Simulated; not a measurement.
## Two runs on MoSe$_{2}$

The structure comes from a relaxation in the same program, started in the MoS2 1H type. Whether it is a known phase or the ground state wasn't checked. The listed cell was then made from it by scaling, straining or moving an atom.

First run: DFT, PBEsol, PAW with the program's default frozen-core files, scalar-relativistic.

Command: `dft run input.yaml --threads 1 --pin off --max-ram 3072MiB --backend cpu --events-out ev --progress --plain --runs-dir out` The run took 19 s on 1 thread of Arm Neoverse N1, on a shared host, peak memory 0.46 GiB.

```yaml
crystal:
  lattice:
    - [3.3640996018, 0.0, 0.0]
    - [-1.6820498009, 2.913395716, 0.0]
    - [0.0, 0.0, 8.2137953486]
  atoms:
    - { symbol: Mo, position: [0.0, 0.0, 0.0] }
    - { symbol: Se, position: [0.3333333333, 0.6666666667, 0.2058352202] }
    - { symbol: Se, position: [0.3333333333, 0.6666666667, 0.7941647798] }
kpoints:
  mp_grid: { grid: [11, 11, 5] }
scf:
  occupations: { method: fermi_dirac, width: 0.05 }
hamiltonian:
  xc: pbesol
  pseudopotentials: { kind: paw }
output:
  forces: true
  stress: true
  eigenvalues: true
  efg: { contact_densities: true }
```

Result: converged; pressure -6.57 GPa; largest force 0.933 eV/Å; gap on the k mesh 1.50 eV (the mesh can miss the band edges); 8 SCF iterations.

A second input differs as follows:

```diff
@@ -11,5 +11,5 @@
   mp_grid: { grid: [11, 11, 5] }
 scf:
-  occupations: { method: fermi_dirac, width: 0.05 }
+  max_iter: 50
 hamiltonian:
   xc: pbesol
```

What is wrong with it, and what does the program do?

The fault is no occupation method. The run refused before any iteration. The log ends:
```
Error: YAML parse error: `scf.occupations.method` is required: fixed only where the cell keeps a band gap throughout the run, explicit beside scf.occupations.values (under evaluate: without them), else a smearing such as fermi_dirac (scf.occupations.width is optional; its entry in the input reference gives the default)
```
